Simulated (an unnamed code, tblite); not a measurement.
## A script for SrCa2S3 (GFN1-xTB)

These are simulated results from tblite 0.8.0, not measurements. The cell was built from a prototype and was relaxed with r2SCAN in plane waves (unnamed code). It may be hypothetical. All runs are without spin polarisation.

Space group I4/mmm (No. 139), tetragonal; conventional cell a = 4.123 Å, c = 17.427 Å, 24.69 Å³ an atom. Ca is surrounded by 6 S at 2.82–2.93 Å; S is surrounded by 5 Ca at 2.82–2.92 Å and 1 Sr at 2.97 Å; S is surrounded by 4 Sr at 2.92 Å and 2 Ca at 2.93 Å; Sr is surrounded by 6 S at 2.92–2.97 Å.

tblite solves periodic systems at the zone centre alone, so the script builds a cluster of 2×2×1 conventional cells (48 atoms), which folds in a coarse mesh of k points.

run.py reads:

```python
import json
from ase import Atoms
from ase.build import make_supercell
from ase.units import Bohr, GPa, Hartree
from tblite.interface import Calculator

atoms = Atoms(['Ca', 'S', 'Ca', 'S', 'Sr', 'S'],
              cell=[[-2.06144284, 2.06144284, 8.7135216], [2.06144284, -2.06144284, 8.7135216], [2.06144284, 2.06144284, -8.7135216]],
              scaled_positions=[[0.831865281, 0.831865281, 0.0], [0.670268717, 0.670268717, 0.0], [0.168134719, 0.168134719, 0.0], [0.0, 0.0, 0.0], [0.5, 0.5, 0.0], [0.329731283, 0.329731283, 0.0]],
              pbc=True)
cluster = make_supercell(atoms, [[0, 2, 2], [2, 0, 2], [1, 1, 0]])
calc = Calculator('GFN1-xTB', cluster.numbers, cluster.positions / Bohr, lattice=cluster.cell[:] / Bohr, periodic=cluster.pbc)
calc.set('temperature', 0.02 / Hartree)
calc.set('max-iter', 150)
res = calc.singlepoint()
levels = res.get('orbital-energies') * Hartree
nv = round(res.get('orbital-occupations').sum() / 2)
cells = len(cluster) // len(atoms)
out = {'energy_per_cell': res.get('energy') * Hartree / cells, 'homo': levels[nv - 1], 'lumo': levels[nv],
       'stress': (-res.get('virial') * Hartree / cluster.get_volume() / GPa).tolist(), 'charges': res.get('charges')[:len(atoms)].tolist(), 'electrons': 2 * nv / cells}
json.dump(out, open('results.json', 'w'))
for key, value in out.items():
    print(key, value)
```

Command: `python run.py`.

Output:

```
------------------------------------------------------------
  cycle        total energy    energy error   density error
------------------------------------------------------------
      1     -82.57713435151  -8.2321286E+01   9.3438448E-01
      2      9068.487460044   9.1510646E+03   3.5920490E+00
      3      4519.532800178  -4.5489547E+03   2.1715957E+00
      4      3027.582823105  -1.4919500E+03   1.7868770E+00
      5      3741.615887172   7.1403306E+02   1.8946749E+00
      6      196.0125451403  -3.5456033E+03   7.3535061E-01
      7      84.87334910428  -1.1113920E+02   6.4396750E-01
      8     -11.25257877566  -9.6125928E+01   5.4840039E-01
      9     -36.38381343392  -2.5131235E+01   4.9602687E-01
     10     -76.52757350074  -4.0143760E+01   3.6223712E-01
     11     -74.96891876816   1.5586547E+00   3.6813258E-01
     12     -109.1111802153  -3.4142261E+01   2.3227001E-01
     13     -107.5381870886   1.5729931E+00   2.4027078E-01
     14     -108.3348273703  -7.9664028E-01   2.3018297E-01
     15     -109.7623135110  -1.4274861E+00   1.7142996E-01
     16     -109.1552438797   6.0706963E-01   1.5605413E-01
     17     -109.7244885312  -5.6924465E-01   1.0210308E-01
     18     -109.9066707977  -1.8218227E-01   2.5667195E-02
     19     -109.8699453637   3.6725434E-02   1.2272946E-02
     20     -109.9650064962  -9.5061133E-02   9.4742879E-03
     21     -109.8891451467   7.5861349E-02   1.0376363E-02
     22     -109.9632099735  -7.4064827E-02   2.3905150E-03
     23     -109.9663104655  -3.1004921E-03   8.7840617E-04
     24     -109.9670318427  -7.2137717E-04   3.6746792E-04
     25     -109.9670664682  -3.4625545E-05   1.4296191E-04
     26     -109.9670364427   3.0025575E-05   1.8259339E-04
     27     -109.9670675813  -3.1138597E-05   1.1335219E-05
     28     -109.9670665294   1.0518312E-06   3.1702343E-05
     29     -109.9670674404  -9.1093538E-07   1.3604623E-05
------------------------------------------------------------

energy_per_cell -374.0445402609473
homo 114.98663453736448
lumo 116.84525487648216
stress [[-29.931022402553115, 0.0008132171888016224, 0.0010453743510841285], [0.0008132171888015088, -29.931022402553705, 0.0010453743508507536], [0.0010453743510841905, 0.0010453743508507002, -38.116784139073566]]
charges [1.2576710773666897, -1.1576432357527144, 1.2609194489912228, -1.4219223070401446, 1.1978277681427232, -1.159296794744597]
electrons 24.0
```

The cycle table is in hartree for the whole cluster, and the lines after it are in eV (the energy for one cell). The printed stress is in GPa and positive in compression, and the pressure is its mean diagonal.

GFN1-xTB gives a gap of 1.86 eV. On the same cell, plane-wave PBE (unnamed code, 8×8×8 k points and the special points) gives a gap of 2.41 eV and r2SCAN a gap of 2.84 eV; on shared hosts these took about 17 and 33 core-seconds on the 6-atom cell. Semilocal gaps usually lie below measured ones. xTB was fitted to molecules, so gaps, charges and pressures of solids can be far off, and the gap also depends on the size of the cluster.

The same script was run on cells scaled at fixed shape and fractional coordinates:

```json
{"volume (Å³/atom)": "21.72", "energy (meV/atom)": "-728.3", "pressure (GPa, positive in compression)": "-48.06", "gap (eV)": "1.96"}
{"volume (Å³/atom)": "23.20", "energy (meV/atom)": "-329.1", "pressure (GPa, positive in compression)": "-38.95", "gap (eV)": "1.94"}
{"volume (Å³/atom)": "24.69", "energy (meV/atom)": "0.0", "pressure (GPa, positive in compression)": "-32.66", "gap (eV)": "1.86"}
{"volume (Å³/atom)": "26.17", "energy (meV/atom)": "280.4", "pressure (GPa, positive in compression)": "-28.23", "gap (eV)": "1.75"}
{"volume (Å³/atom)": "27.65", "energy (meV/atom)": "525.6", "pressure (GPa, positive in compression)": "-24.98", "gap (eV)": "1.62"}
```

The minimum lies beyond the smallest of these volumes.

xTB was fitted mostly to molecules, and a small cluster samples few k points, so gaps, pressures and kinks along a curve can be far from a solid's.

The runs are scalar-relativistic, without spin-orbit coupling.
